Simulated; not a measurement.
# Structure relaxation of SrAs₂Ru₂

All numbers below come from an electronic-structure code, DFT PBE, scalar-relativistic, plane waves, PAW. Cutoff 420 eV, Γ-centred k mesh, Gaussian smearing, no spin polarisation in the final step.

A relaxed cell is given with its space group left out.

```
Sr As Ru
1.0
     4.09328    0.00000    0.00000
    -2.04664    3.54488    0.00000
     0.00000    0.00000    7.24163
Sr As Ru
1 2 2
Direct
  0.00000 0.00000 0.00000
  0.33333 0.66667 0.70804
  0.66667 0.33333 0.29196
  0.33333 0.66667 0.37262
  0.66667 0.33333 0.62738
```

The zero of energy is the elements' standard structures at the same level; no fitted shifts are applied.

What space group does it have?

P-3m1 (No. 164). Conventional cell: a = 4.093 Å, c = 7.242 Å. Sr is coordinated by 6 As at 3.17 Å and 6 Ru at 3.59 Å; As has 4 Ru at 2.43 Å; Ru has 4 As at 2.43 Å.

What is its formation energy per atom?

-0.46 eV/atom.

Is it a metal?

Yes, bands cross the Fermi level on the 12×12×6 mesh.

The final run used a 12×12×6 mesh on its 5-atom cell and 0.10 eV smearing. For metals, differences of a few meV/atom aren't resolved. The cell came from a trial start, so SrAs₂Ru₂ may not exist in this structure.

Cost: 3 runs of about 3.4 core-minutes in all, on Arm Neoverse V1 (shared hosts).